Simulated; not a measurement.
Computed with DFT PBE, scalar-relativistic, plane waves, PAW. All cells share a 420 eV cutoff and Γ-centred k meshes spaced at most about 0.3 Å⁻¹ (about 0.25 or finer for metals, 2π included). Collinear spin in cells that started with moments and kept them past the coarse steps, no spin elsewhere.

All energies are static (0 K, no zero-point motion).

Two forms of CrGe3 were relaxed alike.

A. (site moments Cr 3.5 μB)

```
CELL_PARAMETERS angstrom
4.12137 0.00000 0.00000
0.00000 4.12137 0.00000
0.00000 0.00000 4.12137
ATOMIC_POSITIONS crystal
Cr 0.00000 0.00000 0.00000
Ge 0.50000 0.50000 0.00000
Ge 0.50000 0.00000 0.50000
Ge 0.00000 0.50000 0.50000
```

B. (site moments Cr 3.0 μB)

```
CELL_PARAMETERS angstrom
-2.65688 2.65688 2.65688
2.65688 -2.65688 2.65688
2.65688 2.65688 -2.65688
ATOMIC_POSITIONS crystal
Cr 0.00000 0.00000 0.00000
Ge 0.50000 0.50000 0.00000
Ge 0.50000 0.00000 0.50000
Ge 0.00000 0.50000 0.50000
```

Problem. Which would you expect to be lower, and how large is the difference?

Solution. A is lower, by 127 meV/atom. A has the Cu3Au (L1_2) type, space group Pm-3m (No. 221), 17.5 Å³/atom and no gap on its mesh; B has space group Im-3m (No. 229), 18.8 Å³/atom and no gap. Counting Ge atoms around Cr (those within 1.25 times the shortest such distance or 1.15 times the sum of covalent radii), A has Cr 12 and B has Cr 6. The denser one is the lower, and pressure would at first widen the difference. Even the lower one lies +0.33 eV/atom against the reference forms of the elements (uncorrected), so neither is stable at this level. Both come from invented guesses.

The magnetic state reached may not be the lowest. Cells relaxed within their symmetry can be saddle points. Some structure types and database cells were kept out of the candidates from the start, so a known form may be missing.

Time and hardware: of two of the runs behind this (PBE cell relaxation; inputs of 4 atoms), the shorter took 2.6 min of wall time and the longer 3.5 min, on one thread of Intel Xeon at 2.5 GHz (Skylake/Cascade Lake). Launch command: `dft run input.yaml --threads 1 --pin off --max-ram 2560MiB --backend cpu --events-out ev --progress --plain --runs-dir out`. The hosts were shared, so the times are rough. The program was a development build.
